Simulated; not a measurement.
These are results of DFT PBE, scalar-relativistic, plane waves, PAW, not measurements. Settings: cutoff 420 eV, Γ-centred meshes spaced at most about 0.3 Å⁻¹, and about 0.25 Å⁻¹ or finer for metals (2π included), Gaussian smearing. Spin is collinear in cells that carry moments; the others ran without spin or lost their moments.

Temperature and zero-point effects are left out.

**Question.** Which of these relaxed structures of Sc2BSb3 is the lowest in energy?
1.
(parallel moments up to 0.4 μB)
```cif
data_structure
_symmetry_space_group_name_H-M 'P6/mmm'
_symmetry_Int_Tables_number 191
_cell_length_a 5.3229
_cell_length_b 5.3229
_cell_length_c 5.8014
_cell_angle_alpha 90.000
_cell_angle_beta 90.000
_cell_angle_gamma 120.000
_cell_volume 142.35
loop_
_atom_site_label
_atom_site_type_symbol
_atom_site_symmetry_multiplicity
_atom_site_Wyckoff_symbol
_atom_site_fract_x
_atom_site_fract_y
_atom_site_fract_z
_atom_site_occupancy
Sc1 Sc 2 d 0.33333 0.66667 0.50000 1
B1 B 1 a 0.00000 0.00000 0.00000 1
Sb1 Sb 2 c 0.33333 0.66667 0.00000 1
Sb2 Sb 1 b 0.00000 0.00000 0.50000 1
```

2.
(no moments)
```cif
data_structure
_symmetry_space_group_name_H-M 'R3m:H'
_symmetry_Int_Tables_number 160
_cell_length_a 3.8859
_cell_length_b 3.8859
_cell_length_c 32.0399
_cell_angle_alpha 90.000
_cell_angle_beta 90.000
_cell_angle_gamma 120.000
_cell_volume 418.99
loop_
_atom_site_label
_atom_site_type_symbol
_atom_site_symmetry_multiplicity
_atom_site_Wyckoff_symbol
_atom_site_fract_x
_atom_site_fract_y
_atom_site_fract_z
_atom_site_occupancy
Sc1 Sc 3 a 0.00000 0.00000 0.33057 1
Sc2 Sc 3 a 0.33333 0.66667 0.21957 1
B1 B 3 a 0.66667 0.33333 0.12522 1
Sb1 Sb 3 a 0.66667 0.33333 0.27395 1
Sb2 Sb 3 a 0.66667 0.33333 0.05508 1
Sb3 Sb 3 a 0.00000 0.00000 0.15061 1
```

**Answer.** 2. The other, cell 1, lies 0.61 eV/atom higher. Forms: cell 2 R3m; cell 1 P6/mmm. Counting Sb atoms around B and Sc (those within 1.25 times the shortest such distance or 1.15 times the sum of covalent radii, 1.27 where that leaves under three; a plus sign parts nearer from farther groups; the shortest distance is added where it exceeds 1.18 times the sum of covalent radii; a slash parts the counts of unlike sites): cell 2 has Sc 3+3/6, B 4; cell 1 has Sc 5, B 8 from 2.9 Å. Both come from invented guesses. The lowest form computed isn't among them: it has space group P3m1 (No. 156), 23.0 Å³/atom and lies 80 meV/atom below the best shown.

Spin–orbit coupling, which can matter for Sb, is left out. Another magnetic order may lie lower. Cells relaxed within their symmetry can be saddle points. Some structure types and database cells were kept out of the candidates from the start, so a known form may be missing.
